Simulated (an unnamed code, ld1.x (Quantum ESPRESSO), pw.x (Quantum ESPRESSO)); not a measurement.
From atom to crystal: PAW potential for H

ld1.x (Quantum ESPRESSO) 7.5 input, shortened:

```
&input
   title='H', zed=1., rel=1, dft='PBESOL', iswitch=3,
   config='1s1 2p-2'
 /
 &inputp
   pseudotype=3, lpaw=.true., tm=.true., lloc=-2, rcloc=1.15,
   nlcc=.false.,
   which_augfun='BESSEL', rmatch_augfun=1.10
 /
3
1S  1  0   1.00   0.00  1.10  1.45  0.0
1S  1  0   0.00   0.35  1.10  1.45  0.0
2P  2  1  -2.00   0.50  1.20  1.40  0.0
 &test
   configts(1)='1s1'
 /
```

Crystal test: sc H in pw.x 7.5, no spin, 18³ k-points, Fermi–Dirac smearing 0.01 Ry, cutoffs 40/320 Ry. The reference is all-electron LAPW (unnamed code) with the same functional, mesh and smearing; V0 and B0 come from Birch–Murnaghan fits to the pressures at five volumes. Errors are pseudo minus all-electron; Δ is the rms difference of the E(V) curves that follow from these fits, minima aligned, over ±6 % about the mean V0. Mesh and smearing are coarse, so the numbers serve the comparison and aren't converged zero-temperature values; the lattice is a test structure that the element need not adopt.

All-electron: a0 = 1.447 Å (V0 = 3.03 Å³/atom), B0 = 107.4 GPa.

Q: How far does the potential miss the all-electron equation of state?

A: mean pressure error (GPa): +0.15; a0 (Å): 1.447; a0 error (%): +0.04; B0 error (%): +0.2; Δ (meV/atom): 0.1. The largest radius (1.45 bohr) exceeds half the bond length (1.36 bohr), so the spheres overlap, which is one possible source of error among others.

| V (Å³/atom) | P all-electron (GPa) | P pseudo (GPa) |
| --- | --- | --- |
| 2.843 | 7.51 | 7.69 |
| 2.918 | 4.24 | 4.41 |
| 2.993 | 1.30 | 1.45 |
| 3.068 | -1.34 | -1.21 |
| 3.143 | -3.73 | -3.61 |

Q: At the middle volume, how do free energy and pressure move when the wave cutoff is lowered (ecutrho held at 320 Ry)?

A:

| cutoff (Ry) | shift of F (meV/atom) | shift of P (GPa) |
| --- | --- | --- |
| 18 | +10.0 | -2.13 |
| 24 | +1.3 | -0.36 |
| 32 | +0.2 | -0.00 |

The run at the middle volume (220 k-points, 5 iterations) took about 1 s on one core of a shared host (Neoverse-V2, 96 threads, 742 GiB, load 35).
